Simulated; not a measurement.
## Charge transition levels of Mg started in the widest void in zincblende BN

Supercell of 65 atoms (a = 7.212 Å, b = 7.212 Å, c = 7.212 Å, α = 90.00°, β = 90.00°, γ = 90.00°), the single k point (¼, ¼, ¼) without its symmetry partners, the program with PAW and plane waves, without spin–orbit coupling. Each charge state was relaxed with PBEsol; other functionals are single points on PBEsol atoms; where several starts ran, each row takes the lowest. The valence top and gap of the host come from its small cell on a dense mesh, with the band extrema sought between the mesh points, lined up by the mean potential. Energies hold the monopole and alignment terms (assumed dielectric constant 7.1) and put the Fermi level at the host's valence top.

PBEsol (host gap 4.30 eV):

```
charge  energy less that of q = +2 (eV)  moment (μB)  nearest atoms to the placed atom or the middle of the vacant sites (Å)
    +2                            0.000  0 (no spin)                                          B 1.81, B 1.81, B 1.81, B 1.81
    +1                            2.948          1.0                                          N 1.77, B 1.82, N 1.86, N 1.86
     0                            6.450  0 (no spin)                                          N 1.76, B 1.84, N 1.85, N 1.85
   −1*                           12.055          1.0                                          N 1.86, B 1.87, B 1.88, N 1.89
```

(1) Where do the PBEsol transition levels lie? A level (q/q′) is [E(q′) − E(q)]/(q − q′).

HSE06 (host gap 5.80 eV):

```
charge  energy less that of q = +2 (eV)  moment (μB)  nearest atoms to the placed atom or the middle of the vacant sites (Å)
    +2                            0.000  0 (no spin)                                          B 1.81, B 1.81, B 1.81, B 1.81
    +1                            3.851          1.0                                          N 1.77, B 1.82, N 1.86, N 1.86
     0                            8.378  0 (no spin)                                          N 1.76, B 1.84, N 1.85, N 1.85
    −1                           14.909          1.0                                          N 1.86, B 1.87, B 1.88, N 1.89
```

(2) Where do the HSE06 transition levels lie? A level (q/q′) is [E(q′) − E(q)]/(q − q′).

(3) By HSE06 the formation energies against the elements at the valence top are 7.47 eV (q = +2), 11.32 eV (q = +1), 15.85 eV (q = 0), 22.38 eV (q = −1). Which of these states is stable with the Fermi level 1.45 eV above the valence top?

* the charge sits partly or wholly in a band of the host, so this cell can't place a level with this state, and a match or miss with it says little.

A level within a few tenths of an eV of an edge may be shallow, or near the edge only because that functional's gap is too small. A cell of this size at one k point can't place a shallow carrier.

Semilocal functionals tend to spread a hole or an electron that a hybrid traps, and a hybrid on PBEsol atoms lacks the distortion that traps it.

Each state relaxed from few starts and may have missed a lower structure; the structure can change with the charge, also beyond the atoms listed.

By PBEsol the host's top filled band at this k point lies 0.38 eV below the valence top and its lowest empty band 1.15 eV above the conduction edge. A charge in those bands shifts the levels by as much, and the point-charge term doesn't apply to it.

A level outside the gap means that one of its two charge states isn't stable for a Fermi level in the gap, in this cell.

## Answers

(1) Among the charges computed, from the valence top: (+2/+1) at 2.95 eV; (+1/0) at 3.50 eV; (0/−1) at 5.60 eV (with a starred state), above the gap.

(2) Among the charges computed, from the valence top: (+2/+1) at 3.85 eV; (+1/0) at 4.53 eV; (0/−1) at 6.53 eV, above the gap.

(3) E(q) + q·E_F gives 10.37 eV (q = +2), 12.77 eV (q = +1), 15.85 eV (q = 0), 20.93 eV (q = −1), so q = +2 (charges beyond the list could lie lower).

Interstitial Mg acts as a deep double donor in zincblende BN. With both functionals, the two donor levels lie in the upper part of the gap, so +2 is the lowest of the computed states over most of it. Mg readily gives up its two 3s electrons, leaving a closed-shell ion. It would therefore compensate holes in p-type material, but its levels are too deep for it to supply free electrons efficiently.

The short Mg–B and Mg–N contacts point to strong compression in this dense, stiff lattice, which probably accounts for much of the HSE06 formation energy of 7.47 eV, high even with the Fermi level at the valence top. On electron capture the nearest shell changes from boron alone to a mix of nitrogen and boron. This suggests that Mg displaces a boron atom and that the captured electrons occupy boron-derived orbitals rather than Mg 3s. With such a rearrangement, the thermodynamic levels shouldn't be read as optical transition energies.

Timing: 14 of the runs behind this (inputs of 2 to 65 atoms) took 0.5 s to 12 min of wall time each (median 59 s), on 7 to 8 threads of Arm Neoverse V2 (where recorded), plus one NVIDIA GB300 GPU for 4 of the runs. Of these: PBEsol single point (3 runs, 2 to 12 atoms), 0.5 to 3.6 s each on 7 to 8 threads, plus one NVIDIA GB300 GPU for 2 of the runs; PBEsol relaxation (3 runs, 65 atoms), 65 to 87 s each on 7 threads; HSE06 single point (7 runs, 2 to 65 atoms), 6.1 s to 12 min each on 7 to 8 threads, plus one NVIDIA GB300 GPU for 2 of the runs. Launch command of the longest: `dft run in.yaml --threads 8 --pin off --max-ram 118750MiB --runs-dir r --events-out ev --progress --plain --backend cuda --devices 0,`. The times give a sense of scale, and aren't a controlled comparison. Some machines were shared, so the times are rough. The program was a development build.
